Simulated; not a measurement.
La₃LuO₆ on the sites of A-La2O3 (relaxed group Pm), relaxed with r2SCAN. It is monoclinic, Pm (No. 6); conventional cell a = 6.055 Å, b = 3.915 Å, c = 6.589 Å, β = 91.5°, 15.61 Å³ an atom. La is surrounded by 7 O at 2.34–2.78 Å; La is surrounded by 7 O at 2.38–2.72 Å; O is surrounded by 1 Lu at 2.17 Å and 3 La at 2.38–2.52 Å; O is surrounded by 4 La at 2.36–2.38 Å; O is surrounded by 1 Lu at 2.48 Å and 5 La at 2.69–2.78 Å; La is surrounded by 7 O at 2.35–2.69 Å; Lu is surrounded by 5 O at 2.17–2.48 Å; O is surrounded by 2 Lu at 2.18 Å and 2 La at 2.41–2.62 Å (further sites aren't listed).

```
La O Lu
1.0
     6.05492    0.00000    0.08047
     0.00000    3.91503    0.00000
     0.08935    0.00000    6.58817
La O Lu
3 6 1
Direct
  0.75662 0.50000 0.33703
  0.24758 0.00000 0.17112
  0.77200 0.00000 0.82325
  0.34096 0.50000 0.35622
  0.64094 0.00000 0.16436
  0.01760 0.50000 0.98264
  0.34029 0.00000 0.81312
  0.63306 0.50000 0.67655
  0.97686 0.00000 0.49387
  0.27408 0.50000 0.68183
```

3 runs of the program on this cell differ in the functional (and in the settings that go with it). Levels are in eV from each run's valence top; v1 is the last filled band, c1 the first empty one.

Run A, mean stress +1.9 GPa (compression positive):

| point | v5 | v3 | v1 | c1 | c2 | c3 |
| --- | --- | --- | --- | --- | --- | --- |
| Γ | -0.55 | -0.41 | -0.13 | 3.84 | 4.36 | 4.55 |
| Z | -0.77 | -0.55 | -0.30 | 3.81 | 4.16 | 4.60 |
| D | -0.55 | -0.46 | -0.30 | 3.76 | 4.09 | 4.69 |
| B | -0.79 | -0.37 | -0.24 | 4.07 | 4.25 | 4.70 |
| A | -0.62 | -0.42 | -0.12 | 4.37 | 4.49 | 4.71 |
| E | -0.71 | -0.33 | 0.00 | 4.37 | 4.46 | 4.58 |

Run B, mean stress 0.0 GPa (compression positive):

| point | v5 | v3 | v1 | c1 | c2 | c3 |
| --- | --- | --- | --- | --- | --- | --- |
| Γ | -0.56 | -0.41 | -0.13 | 4.29 | 4.88 | 5.08 |
| Z | -0.77 | -0.55 | -0.30 | 4.20 | 4.60 | 5.16 |
| D | -0.56 | -0.45 | -0.30 | 4.19 | 4.56 | 5.26 |
| B | -0.79 | -0.37 | -0.24 | 4.53 | 4.75 | 5.26 |
| A | -0.63 | -0.42 | -0.12 | 4.89 | 4.99 | 5.30 |
| E | -0.72 | -0.34 | 0.00 | 4.87 | 4.96 | 5.06 |

Run C, mean stress -0.6 GPa (compression positive):

| point | v5 | v3 | v1 | c1 | c2 | c3 |
| --- | --- | --- | --- | --- | --- | --- |
| Γ | -0.60 | -0.47 | -0.14 | 5.34 | 5.98 | 6.22 |
| Z | -0.82 | -0.59 | -0.36 | 5.29 | 5.74 | 6.48 |
| D | -0.62 | -0.53 | -0.34 | 5.23 | 5.66 | 6.90 |
| B | -0.89 | -0.42 | -0.28 | 5.66 | 5.85 | 6.61 |
| A | -0.65 | -0.46 | -0.13 | 6.19 | 6.32 | 6.76 |
| E | -0.78 | -0.34 | -0.01 | 6.11 | 6.24 | 6.39 |

Question: Match the runs to PBE, r2SCAN, HSE06.

Answer: A is PBE, B is r2SCAN, C is HSE06. In order of the gap: PBE 3.76, r2SCAN 4.19, HSE06 5.23 eV. The stress vanishes for r2SCAN, which relaxed the cell.

The cell comes from a prototype generator: it can be a known phase or a hypothetical one. Spin polarisation is off.

The runs are scalar-relativistic, without spin-orbit coupling.

The stress of a hybrid is loosely converged in these runs.

The meshes of the hybrids are coarse, so their gaps aren't converged to the digits shown.

Wall time of the runs with 10 atoms in the input: r2SCAN single point, 36 s on 2 threads; PBE band structure, 37 s on 2 threads; HSE06 single point, 81 s on one NVIDIA H100 GPU, with 2 threads; r2SCAN relaxation, 4.9 min on 2 threads; PBE relaxation, 6.8 min on 2 threads. They ran on 2 threads of AMD EPYC 7R13 (Zen 3), plus one NVIDIA H100 GPU for one of the runs. Launch command of the longest: `dft run input.yaml --threads 2 --pin off --max-ram 29491MiB --backend cpu --events-out ev --progress --plain --runs-dir out`. Each time covers all that its run computed. The hosts were shared, so the times are rough. The program was a development build.
